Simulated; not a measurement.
All numbers below come from DFT PBE, scalar-relativistic, plane waves, PAW. Settings: cutoff 420 eV, Γ-centred meshes spaced at most about 0.3 Å⁻¹, and about 0.25 Å⁻¹ or finer for metals (2π included), Gaussian smearing. No spin polarisation.

The zero of energy is the elements' standard structures at the same level (O₂ as a molecule); no fitted shifts are applied.

These are static total energies at zero pressure. Kohn–Sham gaps at this level usually fall short of measured ones. The zero gap of CdO Fm-3m may come from the functional, which often closes small gaps.

The competitors are the elements and 14 reference phases of this chemical system (from databases or known types, among them CdO, CdO2, Mg15Cd, Mg2Cd, Mg3Cd, Mg5Cd, Mg7Cd, MgCd), relaxed at the same level; other known phases may be missing.

Task: Suggest a crystal containing Mg, Cd and O that lies within 0.1 eV/atom of the hull of database phases or under it, with a gap near 1.4 eV.

Result: Mg5CdO6, space group P4/mmm (No. 123), at -2.339 eV/atom against the elements, with a gap of 1.41 eV on its mesh. Mg on a site of symmetry 4/mmm is surrounded by 6 O at 2.09–2.19 Å; around Mg on a site of symmetry 4mm lie 6 O at 2.08–2.19 Å; around Cd lie 4 O at 2.19 Å and 2 O at 2.40 Å; O on a site of symmetry 4mm has 6 Mg at 2.09–2.19 Å; 4 more sites not described.

Space group P4/mmm (No. 123). a = 3.097 Å, b = 3.097 Å, c = 13.121 Å, α = 90.00°, β = 90.00°, γ = 90.00°
```tsv
atom	site	symmetry	x	y	z
Mg	1a	4/mmm	0.0000	0.0000	0.0000
Mg	2h	4mm	0.5000	0.5000	0.1588
Mg	2g	4mm	0.0000	0.0000	0.3200
Cd	1d	4/mmm	0.5000	0.5000	0.5000
O	2g	4mm	0.0000	0.0000	0.1594
O	2h	4mm	0.5000	0.5000	0.3172
O	1b	4/mmm	0.0000	0.0000	0.5000
O	1c	4/mmm	0.5000	0.5000	0.0000
```

The lowest competing mixture:

```json
{"phase": "CdO", "space group": "Fm-3m (No. 225)", "source": "textbook type", "share of atoms": "0.1667", "ΔE_f (eV/atom)": "-1.010"}
{"phase": "MgO", "space group": "Fm-3m (No. 225)", "source": "Materials Project", "share of atoms": "0.8333", "ΔE_f (eV/atom)": "-2.685"}
```

The candidate lies 67 meV/atom above it. The candidate matches no cell in the subsets of the Crystallography Open Database and the Materials Project at hand. It is metastable at best. Whether it is a true minimum wasn't tested by phonons. Other answers may fit too; this one was computed.
